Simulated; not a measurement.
Input

```yaml
crystal:
  lattice:
    - [3.7091067259, 0.0, 0.0]
    - [-1.8545533629, 3.21218065, 0.0]
    - [0.0, 0.0, 5.9438615274]
  atoms:
    - { symbol: Gd, position: [0.3333333333, 0.6666666667, 0.25], spin: 7.4 }
    - { symbol: Gd, position: [0.6666666667, 0.3333333333, 0.75], spin: 7.4 }
hamiltonian:
  xc: rpbe
  pseudopotentials:
    kind: paw
    paw:
      Gd: "pseudopotentials/Gd.paw"
basis:
  ecutwfc: 420
  fft_grid_basis: typed
kpoints:
  mp_grid: { grid: [13, 13, 7], shift: [0, 0, 0] }
magnetization:
  spin_polarized: true
scf:
  occupations: { method: fermi_dirac, width: 0.05 }
```

Output

```
Engine: dft, x86_64-unknown-linux-gnu
Pseudopotentials: kind: paw
Pseudopotential: Gd, paw, valence charge 18, recommended cutoff 420 eV (normal) 
Functional definition: RPBE
  parameter kappa = 0.804
  parameter beta = 0.06672455060314922
  exchange = rpbe_x(kappa = kappa, mu = beta*pi^2/3)
  correlation = pbe_c(beta = beta)
Crystal: 2 atoms, lattice volume = 70.817 Å³
Basis set: ecut = 420 eV, 1387 PW (Γ)
Bands: 31, of which v1, the nominal top of the filled ones, is band 18 counted from 1 (17 counted from 0)
Symmetry: 24 space group operations
Space group: P63/mmc (ITA 194), of the structure as read, at distance tolerance 4.1e-5 Å
Magnetic group: BNS 194.263 (UNI 1493), of the structure as read, at distance tolerance 4.1e-5 Å
k-points: 84 of 1183
Non-local potential: Gd, projectors of the file, l = 0: 3, l = 1: 2, l = 2: 2, l = 3: 3
PAW form: soft (Blöchl's): semilocal exchange-correlation on the pseudo side does not see the compensation charge
PAW frozen core: Gd, regenerated for the run's functional, and the local potential with it (the file was generated under x = pbe(κ = 0.804, μ = 0.2195149727645171), c = pbe(β = 0.06672455060314922))
PAW one-centre angular grid: Gd, 590 points (default); XC on 64 Gauss nodes
Initial density: superposition of atomic densities (chi_scale 0.1, normalization cell)
Starting moments: Σ|m| = 14.8 μB on 2 of 2 sites
Initial wavefunctions: pseudopotential atomic-orbital guess
Functional: x = rpbe, c = pbe(β = 0.06672455060314922)
iter 1 solved again at ethr=8.42e-4 eV; its pass at ethr=3.10e-3 eV (dr2=3.03e-1 eV) is discarded
SCF iter   1: F=—  HF=-18685.886321 eV  |F-HF|=—  |Δ(HF+E_count)|=         —  Δρ=2.67e-2 (↑1.02e-2 ↓2.67e-2)  dr2=3.02e-1  dr2_m=1.97e-1  M=14.721 μB ∫|m|=14.721 μB  β_m=0.30  ethr=8.42e-4  ⟨swp⟩=1.0  Hψ=24195  notcnv=0
Mixer restart at iter 1: flushing history
spin=Collinear: Kerker preconditioning applied to the charge; magnetization (m = ρ↑ − ρ↓) channel mixes plain (no charge-response kernel on spin).
SCF iter   2: F=—  HF=-18686.021912 eV  |F-HF|=—  |Δ(HF+E_count)|=   1.36e-1  Δρ=2.29e-2 (↑8.55e-3 ↓2.29e-2)  dr2=2.45e-1  dr2_m=1.41e-1  M=14.806 μB ∫|m|=14.806 μB  β_m=0.37  ethr=8.38e-4  ⟨swp⟩=1.8  Hψ=5825  notcnv=0
SCF iter   3: F=—  HF=-18686.317936 eV  |F-HF|=—  |Δ(HF+E_count)|=   2.96e-1  Δρ=1.06e-2 (↑3.85e-3 ↓1.06e-2)  dr2=7.32e-2  dr2_m=2.76e-2  M=15.137 μB ∫|m|=15.137 μB  β_m=0.78  ethr=6.80e-4  ⟨swp⟩=3.5  Hψ=11814  notcnv=0  defer=10
SCF iter   4: F=—  HF=-18686.396245 eV  |F-HF|=—  |Δ(HF+E_count)|=   7.83e-2  Δρ=1.15e-3 (↑7.65e-4 ↓1.15e-3)  dr2=1.49e-3  dr2_m=6.69e-5  M=15.424 μB ∫|m|=15.424 μB  β_m=0.77  ethr=2.03e-4  ⟨swp⟩=3.1  Hψ=12221  notcnv=0  defer=8
SCF iter   5: F=—  HF=-18686.397137 eV  |F-HF|=—  |Δ(HF+E_count)|=   8.92e-4  Δρ=4.56e-4 (↑4.56e-4 ↓3.58e-4)  dr2=5.56e-4  dr2_m=3.16e-5  M=15.427 μB ∫|m|=15.427 μB  β_m=0.64  ethr=4.14e-6  ⟨swp⟩=2.4  Hψ=10402  notcnv=0  defer=15
SCF iter   6: F=—  HF=-18686.396741 eV  |F-HF|=—  |Δ(HF+E_count)|=   3.96e-4  Δρ=2.44e-4 (↑2.44e-4 ↓2.00e-4)  dr2=1.13e-4  dr2_m=6.16e-6  M=15.425 μB ∫|m|=15.425 μB  β_m=0.82  ethr=1.54e-6  ⟨swp⟩=2.0  Hψ=9540  notcnv=0  defer=4
SCF iter   7: F=—  HF=-18686.396794 eV  |F-HF|=—  |Δ(HF+E_count)|=   5.30e-5  Δρ=9.46e-5 (↑5.43e-5 ↓9.46e-5)  dr2=9.60e-6  dr2_m=2.42e-6  M=15.425 μB ∫|m|=15.425 μB  β_m=0.91  ethr=3.14e-7  ⟨swp⟩=2.8  Hψ=8093  notcnv=0  defer=4
SCF iter   8: F=—  HF=-18686.396805 eV  |F-HF|=—  |Δ(HF+E_count)|=   1.08e-5  Δρ=2.39e-5 (↑1.30e-5 ↓2.39e-5)  dr2=1.40e-6  dr2_m=5.49e-8  M=15.423 μB ∫|m|=15.423 μB  β_m=0.96  ethr=2.67e-8  ⟨swp⟩=2.0  Hψ=8281  notcnv=0  defer=4
SCF iter   9: F=—  HF=-18686.396805 eV  |F-HF|=—  |Δ(HF+E_count)|=   6.77e-7  Δρ=7.45e-6 (↑4.12e-6 ↓7.45e-6)  dr2=9.61e-8  dr2_m=6.33e-9  M=15.423 μB ∫|m|=15.423 μB  β_m=0.98  ethr=3.90e-9  ⟨swp⟩=2.9  Hψ=8388  notcnv=0  defer=4
SCF iter  10: F=—  HF=-18686.396806 eV  |F-HF|=—  |Δ(HF+E_count)|=   1.12e-7  Δρ=4.65e-6 (↑2.40e-6 ↓4.65e-6)  dr2=7.52e-9  dr2_m=6.62e-9  M=15.423 μB ∫|m|=15.423 μB  β_m=0.99  ethr=2.67e-10  ⟨swp⟩=2.1  Hψ=8468  notcnv=0  defer=4
SCF iter  11: F=-18686.396806 eV  HF=-18686.396806 eV  |F-HF|=1.17e-8  |Δ(HF+E_count)|=   5.95e-8  Δρ=5.37e-6 (↑1.11e-6 ↓5.37e-6)  dr2=1.71e-8  dr2_m=5.02e-9  M=15.423 μB ∫|m|=15.423 μB  ethr=2.09e-11  ⟨swp⟩=1.0  Hψ=15074  notcnv=0
SCF 1 converged in 11 iterations: F = -18686.396806 eV  dr2 = 1.71e-8
SCF converged after 11 iterations
Magnetization: 15.4229 μB (25.7114 up, 10.2886 down)
Absolute magnetization: 15.4229 μB (∫|ρ↑−ρ↓|, with the PAW one-centre terms)
Spin contamination: 0.0227 ħ² per cell (⟨S²⟩ above its minimum at these occupations)
Per-site moments (μB) at R_I (Å): [(7.400201452547129, 1.5110228429968242), (7.400201452547127, 1.5110228429968242)]
Free energy (F): -18686.396806 eV
Harris-Foulkes:  -18686.396806 eV  (|F-HF|=1.17e-8)
Internal energy: -18686.367541 eV  (E = F + TS)
E sigma→0 (E₀):  -18686.382173 eV
Entropy (-TS):   -0.029265 eV (-14.632 meV/atom)
Fermi energy:    11.434313 eV
--- Per-component energies (eV) ---
  E_band       = -98.148603
  E_kinetic    = 802.062989
  E_local      = -4385.533921  (includes V_loc(G=0)·N_el)
  E_nonlocal   = 578.147471
  E_hartree    = 1808.618777
  E_xc         = -465.654188
  E_vxc        = -503.282352  (∫ρ·V_xc dr)
  E_paw        = -12920.517069  (= ΣΔE_a)
  E_vpaw       = -206.791090  (= ΣTr[D̂ρ^β])
  E_aug_tail   = 0.000000  (compensation charges beyond the density's cutoff)
  E_ewald      = -4103.221886
  E_core_change = -0.269715  (= ΣΔE_core)
  E_smearing   = -0.029265  (= −TS)
  E_closure    = 0.000000  (closes the sum)
  Σ components = -18686.396806   (vs F -18686.396806, Δ=0.00e0)
```

The f occupation was not exhaustively searched.

Cost: the run behind this (2 atoms in its input) needed 5.1 s of wall time on 4 threads (processor not recorded). The program was a development build.
